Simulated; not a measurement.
V₂O₅ under strain — electric field gradients

The cell is a refined structure from the COD, relaxed with PBE at fixed cell and then changed (z stretched by 1 %, ions relaxed).

```xyz
14
Lattice="3.5640 0.0000 0.0000 0.0000 11.5120 0.0000 0.0000 0.0000 4.4117" Properties=species:S:1:pos:R:3 pbc="T T T"
V     0.0000    9.8030    0.4990
V     0.0000    1.7090    0.4990
V     1.7820    4.0470    3.9126
V     1.7820    7.4650    3.9126
O     0.0000    9.8456    2.0822
O     0.0000    1.6664    2.0822
O     1.7820    4.0896    2.3295
O     1.7820    7.4224    2.3295
O     0.0000    7.8397    4.3843
O     0.0000    3.6723    4.3843
O     1.7820    2.0837    0.0274
O     1.7820    9.4283    0.0274
O     0.0000    0.0000    4.4187
O     1.7820    5.7560   -0.0070
```

Sites (sets of like atoms) are named by element and the number of their first atom in this list.

All values are calculated (DFT, PBE, plane waves and PAW, scalar-relativistic, 420 eV cutoff, Γ-centred 7×2×6 k-points, Fermi–Dirac smearing 0.02 eV), not measured.

C_Q = eQV_zz/h, which is 24.18 MHz for Q = 1 b and V_zz = 10²¹ V/m²; η = (V_xx − V_yy)/V_zz. Directions are in the Cartesian axes of the cell vectors above, for the atom listed; none is given where the gradient is under 0.02 or η is above 0.95.

**Question.** Which values are expected at the nuclei?

**Answer.** 

| site | first atom | first shell | V_zz (10²¹ V/m²) | η | direction of V_zz (x, y, z) |
| --- | --- | --- | --- | --- | --- |
| V | 1 | 5 O at 1.58–2.03 Å | -0.75 | 0.53 | 0.00 -0.41 0.91 |
| O5 | 5 | 1 V at 1.58 Å | -1.23 | 0.67 | 0.00 0.26 0.97 |
| O9 | 9 | 3 V at 1.88–2.03 Å | -5.03 | 0.71 | 0.00 -0.14 0.99 |
| O13 | 13 | 2 V at 1.78 Å, angle 148° | -5.91 | 0.01 | 0.00 0.00 1.00 |

At O13 V_zz points along the bisector of its two bonds (within 1°).

The relaxation (4 steps) took 24 s of wall time (83 s of CPU time) and 0.86 GiB at its peak, on 4 threads of Intel Xeon Platinum 8259CL CPU @ 2.50GHz (Skylake/Cascade Lake) (x86_64; 16 cores open to the job, memory cap 8.0 GiB, no GPU), a shared host with a load of 0.4 a core.
